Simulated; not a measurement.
`F[SiH2][SiH](F)F` + `CC(=O)O` → `CC(=O)O[SiH](F)F` + `F[SiH3]` at 600 K and 1 bar (cleavage of the Si–Si bond).

Gas-phase electronic energies from the program, PBE0-D4/def2-TZVP geometries. CCSD(T)/CBS is the MP2 limit (def2-TZVPP, def2-QZVPP) plus CCSD(T) − MP2 in def2-TZVPP, frozen cores. This one scheme is used for every species. One conformer a species, not always the lowest.

```json
{"species": "`F[SiH2][SiH](F)F`", "CCSD(T)/CBS energy (Eh)": "-879.52477", "H − E (kJ/mol)": "150.1", "S (J/(mol·K))": "439.9"}
{"species": "`CC(=O)O`", "CCSD(T)/CBS energy (Eh)": "-228.87529", "H − E (kJ/mol)": "204.1", "S (J/(mol·K))": "348.2"}
{"species": "`CC(=O)O[SiH](F)F`", "CCSD(T)/CBS energy (Eh)": "-717.72603", "H − E (kJ/mol)": "245.8", "S (J/(mol·K))": "479.7"}
{"species": "`F[SiH3]`", "CCSD(T)/CBS energy (Eh)": "-390.72345", "H − E (kJ/mol)": "101.0", "S (J/(mol·K))": "280.0"}
```

H − E and S are ideal-gas, rigid-rotor, harmonic terms from PBE0-D4/def2-TZVP, for one conformer and one mirror image of each species. 1 Eh = 2625.50 kJ/mol, R = 8.31446 J/(mol·K).

Q: By hand: ΔE, ΔH, ΔS and ΔG.

A: ΔE = (-717.72603) + (-390.72345) − (-879.52477) − (-228.87529) = -0.04942 Eh = -129.8 kJ/mol. Δ(H − E) = 245.8 + 101.0 − 150.1 − 204.1 = -7.4, so ΔH = -137.2 kJ/mol. ΔS = 479.7 + 280.0 − 439.9 − 348.2 = -28.4 J/(mol·K). ΔG = -137.2 − 600 × (-28.4)/1000 = -120.2 kJ/mol.

Q: By hand: the equilibrium constant, and the temperature at which ΔG would vanish if ΔH and ΔS stayed fixed.

A: log₁₀ K = −ΔG/(RT ln 10) = 10.5. ΔG = 0 at ΔH/ΔS = 4831 K, far beyond where these terms or the molecules hold.

ΔH outweighs TΔS. A doubt of 5 kJ/mol in ΔE shifts log₁₀ K by 0.4 here. Other conformers and mirror images would add mixing entropy, several J/(mol·K) or more a flexible species. Modes under 60 cm⁻¹, often nearly free rotors, make the harmonic entropy too high. These are equilibria of isolated gas molecules and say nothing of rates. Largest T1 diagnostic: 0.015 (customary marks: 0.02 for closed shells, 0.045 for open ones).

Wall times of runs on species here (5 to 11 atoms): PBE0-D4/def2-TZVPP single point (4 runs), 0.55 to 3.5 s each on 2 to 4 threads, plus one NVIDIA H100 GPU for one of the runs; CCSD(T)/def2-TZVPP single point (4 runs), 1.4 to 60 s each on 2 to 4 threads, plus one NVIDIA H100 GPU for one of the runs; CCSD(T)/def2-QZVPP single point, 13 s on 2 threads; PBE0-D4/def2-TZVP vibrational analysis (4 runs), 7.5 to 76 s each on 2 to 4 threads, plus one NVIDIA H100 GPU for one of the runs. They ran on AMD EPYC 7B13 or AMD EPYC 7R13 (where recorded). Some hosts and some GPUs were shared with other jobs. The program was a development build.
